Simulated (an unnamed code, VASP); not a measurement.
**One calculation of Ag, two programs**

INCAR

```
SYSTEM = Ag
PREC     = Accurate       ! precision mode
ENCUT    = 520            ! plane-wave cutoff, eV
EDIFF    = 1E-6           ! SCF threshold, eV
ISMEAR   = 0              ! smearing method
SIGMA    = 0.05           ! smearing width, eV
LREAL    = .FALSE.        ! projectors in reciprocal space
LASPH    = .TRUE.         ! aspherical terms in the spheres
NELM     = 100            ! most SCF steps
ALGO     = Normal         ! electronic algorithm
ISIF     = 2              ! what is computed and relaxed
LWAVE    = .FALSE.        ! write WAVECAR
LCHARG   = .FALSE.        ! write CHGCAR
GGA      = PE             ! functional
NBANDS   = 12             ! bands
```

File KPOINTS:

```
regular mesh
0
G
  18 18 18
  0 0 0
```

File POSCAR:

```
Ag
1.0
    0.0000000000      2.0645517582      2.0645517582
    2.0645517582      0.0000000000      2.0645517582
    2.0645517582      2.0645517582      0.0000000000
Ag
1
Direct
    0.0000000000      0.0000000000      0.0000000000
```

Input for the unnamed code:

```yaml
crystal:
  lattice:
    - [0.0, 2.0645517591, 2.0645517591]
    - [2.0645517591, 0.0, 2.0645517591]
    - [2.0645517591, 2.0645517591, 0.0]
  atoms:
    - { symbol: Ag, position: [0.0, 0.0, 0.0] }
basis:
  ecutwfc: 420
  ecutrho_ratio: 4
kpoints:
  mp_grid: { grid: [18, 18, 18] }
hamiltonian:
  xc: pbe
scf:
  occupations: { method: gaussian, width: 0.05 }
output:
  forces: true
  stress: true
  eigenvalues: true
```

Alike in both runs: task single point; functional PBE; k mesh 18 × 18 × 18; occupations gaussian, width 0.05 eV; no spin polarisation.

|  | VASP | unnamed code |
| --- | --- | --- |
| version | VASP 6.6.1 | unnamed code |
| potentials or method | VASP PAW PBE potentials, release 64 (Ag) | scalar-relativistic, plane waves, PAW |
| plane-wave cutoff (eV) | 520 | 420 |
| valence electrons in the cell | 11 | 19 |

The unnamed code gave:

* gap on the k mesh at the Fermi level (eV): none
* pressure (GPa): 1.3

Q: Estimate VASP's values.

A: gap on the k mesh at the Fermi level (eV): none; pressure (GPa): 1.1.

A gap of «none» marks a metal or a gap that the smearing closes. The two sets of potentials don't hold the same shells in valence.
